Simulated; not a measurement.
# Ti2O: how the settings move a single-point run

How sensitive is a single-point run of Ti2O to its settings? A reference run comes first, then one run with altered input.

Program: an electronic-structure code. Level of theory: reference: DFT, PBEsol, all-electron LAPW, scalar-relativistic. These are calculated values, not measurements.

## (1) Starting point

Symmetry: P-3m1, No. 164, trigonal system. Conventional cell: a = 2.392 Å, b = 2.392 Å, c = 3.509 Å, α = 90.00°, β = 90.00°, γ = 120.00°. Ti (site symmetry 3m) has 3 O at 1.75 Å and 3 Ti at 1.95 Å in its first shell of neighbours. O (site symmetry -3m) is surrounded by 6 Ti at 1.75 Å.

Structure file:

```
Ti O
1.0
     2.39232    0.00000    0.00000
    -1.19616    2.07181    0.00000
     0.00000    0.00000    3.50926
Ti O
2 1
Direct
  0.66667 0.33333 0.30419
  0.33333 0.66667 0.69581
  0.00000 0.00000 0.00000
```

## (2) Baseline

input.yaml

```yaml
crystal:
  lattice:
    - [2.3923221524, 0.0, 0.0]
    - [-1.1961610762, 2.071811758, 0.0]
    - [0.0, 0.0, 3.5092582366]
  atoms:
    - { symbol: Ti, position: [0.6666666667, 0.3333333333, 0.3041902364] }
    - { symbol: Ti, position: [0.3333333333, 0.6666666667, 0.6958097636] }
    - { symbol: O, position: [0.0, 0.0, 0.0] }
kpoints:
  mp_grid: { grid: [14, 14, 8] }
  band_path:
    path:
      - [0.0, 0.0, 0.0]
      - [0.5, 0.0, 0.0]
      - [0.3333333333, 0.3333333333, 0.0]
      - [0.0, 0.0, 0.0]
      - [0.0, 0.0, 0.5]
      - [0.5, 0.0, 0.5]
      - [0.3333333333, 0.3333333333, 0.5]
      - [0.0, 0.0, 0.5]
      - [0.5, 0.0, 0.5]
    npoints: 6
scf:
  occupations: { method: fermi_dirac, width: 0.05 }
hamiltonian:
  xc: pbesol
  pseudopotentials: { kind: all_electron, lapw: { basis_error: 0.001 } }
output:
  forces: true
  stress: true
  eigenvalues: true
  populations: true
```

Run with:

```bash
dft run input.yaml --threads 1 --pin off --max-ram 3072MiB --backend cpu --events-out ev --progress --plain --runs-dir out
```

## (3) Variant: hubbard.sites [{species: Ti, l: d, u_eff: 4.0}], hubbard.double_counting fll

Changes to input.yaml since step 2:

```diff
@@ -28,2 +28,3 @@
   pseudopotentials: { kind: all_electron, lapw: { basis_error: 0.001 } }
+  hubbard: { sites: [{ species: Ti, l: d, u_eff: 4.0 }], double_counting: fll }
 output:
```

**Question.** What will these runs give? Wanted: for each run, ending; energy change; pressure; gap; force.

The runs gave:

```csv
run,ending,energy change,pressure (GPa),gap (eV),force (eV/Å),cycles,time
reference,converged,0,463.2,0.00,0.05,8,24 s
"1: hubbard.sites [{species: Ti, l: d, u_eff: 4.0}], hubbard.double_counting fll",converged,+3.08 eV/atom (Hubbard term changed: no physical gain or loss),471.9,0.00,0.07,9,35 s
```

Residual by cycle in the longest SCF loop of each run; runs are numbered as in the table. The quantity is the density residual dr2, in eV.

```csv
cycle,reference,run 1
1,1.83,1.96
2,1.13,1.1
3,0.464,0.516
4,0.00844,0.00684
5,6.0e-5,9.3e-5
6,3.4e-6,2.5e-5
7,1.1e-7,1.7e-6
8,3.4e-9,3.5e-8
9,-,8.1e-10
```

What this shows: Changing the Hubbard U and double counting of the Hubbard term moves the energy by +3.08 eV/atom, and the pressure goes from 463.2 to 471.9 GPa and the largest force goes from 0.05 to 0.07 eV/Å. The U term adds an energy of its own, so the shift says nothing about which run is better. Cost: 9 SCF cycles against 8, 35 s against 24 s. A changed U is a change of model: its shifts are not errors of convergence. The structure is not at rest: the sound run finds 463 GPa, so these are no properties of the relaxed crystal. The reference has no spin polarisation; with Ti present, a magnetic state may lie lower.

Hardware used for the timed runs behind this: one thread of AMD EPYC 9R45 (Zen 5). The hosts were shared, and the program was a development build.
